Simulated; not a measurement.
**Gd2SO2 (Ce2O2S type): zero-pressure volume and bulk modulus with revPBE + D4**

An exercise on one series of results from a longer session: the logs are not shown, and one member is left open.

Program: an electronic-structure code. Level of theory: DFT revPBE + D4 with U = 6 eV on Gd 4f, scalar-relativistic, plane waves, PAW. These are calculated values, not measurements.

3 further runs of the same task are left out: 1 that didn't finish, 2 set aside as unsound or not needed. Runs told in other sessions of the task aren't counted.

**The system as given**

The structure is trigonal, space group P-3m1 (No. 164). The conventional cell has a = 3.856 Å, b = 3.856 Å, c = 6.658 Å, α = 90.00°, β = 90.00°, γ = 120.00°. Around Gd (site symmetry 3m) lie 4 O at 2.31 to 2.33 Å and 3 S at 2.90 Å. O (site symmetry 3m) is surrounded by 4 Gd at 2.31 to 2.33 Å. S (site symmetry -3m) has 6 Gd at 2.90 Å in its first shell of neighbours.

As a file:

```cif
data_structure
_symmetry_space_group_name_H-M 'P 1'
_symmetry_Int_Tables_number 1
_cell_length_a 3.8559
_cell_length_b 3.8559
_cell_length_c 6.6579
_cell_angle_alpha 90.000
_cell_angle_beta 90.000
_cell_angle_gamma 120.000
_cell_volume 85.73
loop_
_atom_site_label
_atom_site_type_symbol
_atom_site_fract_x
_atom_site_fract_y
_atom_site_fract_z
_atom_site_occupancy
Gd1 Gd 0.33333 0.66667 0.28031 1
Gd2 Gd 0.66667 0.33333 0.71969 1
O1 O 0.33333 0.66667 0.62994 1
O2 O 0.66667 0.33333 0.37006 1
S1 S 0.00000 0.00000 0.00000 1
```

At PBE+U (U_eff = 6 eV on Gd 4f), an earlier run found 2.22 GPa for this cell of 17.146 Å³/atom (8×8×4 mesh), gap on the mesh 3.12 eV, spin moments in the atoms' spheres Gd 6.86, -6.86 μB. The large moments point both ways and cancel.

The first run:

input.yaml

```yaml
crystal:
  lattice:
    - [3.855938694, 0.0, 0.0]
    - [-1.927969347, 3.3393408644, 0.0]
    - [0.0, 0.0, 6.6578553052]
  atoms:
    - { symbol: Gd, position: [0.3333333333, 0.6666666667, 0.2803056639], spin: 7.55 }
    - { symbol: Gd, position: [0.6666666667, 0.3333333333, 0.7196943361], spin: -7.55 }
    - { symbol: O, position: [0.3333333333, 0.6666666667, 0.6299421349] }
    - { symbol: O, position: [0.6666666667, 0.3333333333, 0.3700578649] }
    - { symbol: S, position: [0.0, 0.0, 1.0e-10] }
basis:
  ecutwfc: 420
  ecutrho_ratio: 4
kpoints:
  mp_grid: { grid: [8, 8, 4] }
hamiltonian:
  xc: revpbe
  dispersion: d4
  hubbard: { sites: [{ species: Gd, l: f, u_eff: 6.0 }] }
scf:
  occupations: { method: gaussian, width: 0.05 }
  lower_state_search: "off"
output:
  forces: true
  stress: true
  eigenvalues: true
  populations: true
magnetization:
  spin_polarized: true
relax:
  f_tol: 0.02
  max_steps: 40
  cell: { stress_tol: 0.2, fix: [volume] }
checkpoint:
  read: start.run
  write: ck
  compress: false
  write_wavefunctions: false
  write_every: 100000
```

start.run holds the state of a PBE+U run on this cell.

Started as:

```bash
$ dft run input.yaml --threads 8 --pin off --max-ram 12288MiB --backend cpu --events-out ev --progress --plain --runs-dir out
```

Among the steps run: At the given cell; Stepping to 17.058 Å³/atom; Stepping to 17.030 Å³/atom; Volume × 0.98 of the new zero; Volume × 1.02 of the new zero; Volume × 0.96 of the new zero; Volume × 1.04 of the new zero.

One of the session's tables, all rows but one given; the rest of the session is left out.

It belongs to the step «Energy and pressure against volume». 

```
volume (Å³/atom)  energy (meV/atom)  pressure (GPa)
          16.349              10.59            5.16
          16.690               2.55            2.44
          17.030               0.00            0.01
          17.371                  ?               ?
          17.712               9.20           -4.17
```

**Question.** Estimate the row for volume (Å³/atom) = 17.371.

Worked estimate for «energy (meV/atom)». A straight line through the neighbours (17.030, 0.00) and (17.712, 9.20) gives 0.00 + (9.20 − 0.00) × (17.371 − 17.030) / (17.712 − 17.030) = 4.60; a parabola fitted to 3 rows on both sides gives 2.21.

**Answer.** energy (meV/atom): 2.37; pressure (GPa): -2.20. In «energy (meV/atom)» the line misses by +2.23 and the parabola by -0.16.

Cost: 8 of the runs behind this (inputs of 5 atoms) took 13 to 27 s of wall time each (median 23 s), on 8 threads of Arm Neoverse V1. For example: PBE+U fixed-volume relaxation, 25 s. The hosts were shared with other jobs. The program was a development build.
